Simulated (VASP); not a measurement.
Runs of VASP 6.6.1 on Si3S. The structure is cubic, space group Fm-3m (No. 225). The conventional cell has a = 6.103 Å, b = 6.103 Å, c = 6.103 Å, α = 90.00°, β = 90.00°, γ = 90.00°. Around Si (site symmetry m-3m) lie 8 Si at 2.64 Å. Si (site symmetry -43m) is surrounded by 4 Si at 2.64 Å and 4 S at 2.64 Å. S (site symmetry m-3m) is surrounded by 8 Si at 2.64 Å. The cell was built by a generator and needn't be a form met in nature.

```csv
task,cell,k mesh,cutoff (eV),mesh quality,gap on the mesh (eV),pressure (GPa),relaxed volume (Å³/atom)
relaxation of cell and atoms,relaxed,6 × 6 × 6,600,not flagged,none,-0.4,14.92
single point,"Fm-3m, 14.84 Å³/atom",6 × 6 × 6,520,not flagged,none,0.0,-
single point,"Fm-3m, 14.21 Å³/atom",4 × 4 × 4,520,coarse,none,(a),-
single point,"Fm-3m, 18.77 Å³/atom",6 × 6 × 6,520,not flagged,none,-11.6,-
relaxation of cell and atoms,relaxed,4 × 4 × 4,600,coarse,none,0.0,14.21
```

Alike in all rows: level r2SCAN; potentials or basis VASP PAW PBE potentials, release 64 (Si, S); no spin polarisation; smearing gaussian 0.1 eV.

Fill in the values left out.

(a) -0.1.

Caveats: some runs use coarse meshes; the PAW data sets were made with another functional, which shifts forces and pressure a little; the volume moved by over 15 % at a fixed basis, so the end points are rough (some runs).

A gap of «none» marks a metal or a gap under the smearing width.

Wall time of the runs with 4 atoms in the input: r2SCAN single point (3 runs), 43 s to 2.5 min each; r2SCAN cell relaxation (2 runs), 3.3 to 3.4 min each. They ran on one MPI rank of AMD EPYC 7R43 (Zen 3). Launch command: `mpirun -np 1 vasp_std > vasp.out`. Each time covers all that its run computed. The hosts were shared, so the times are rough.
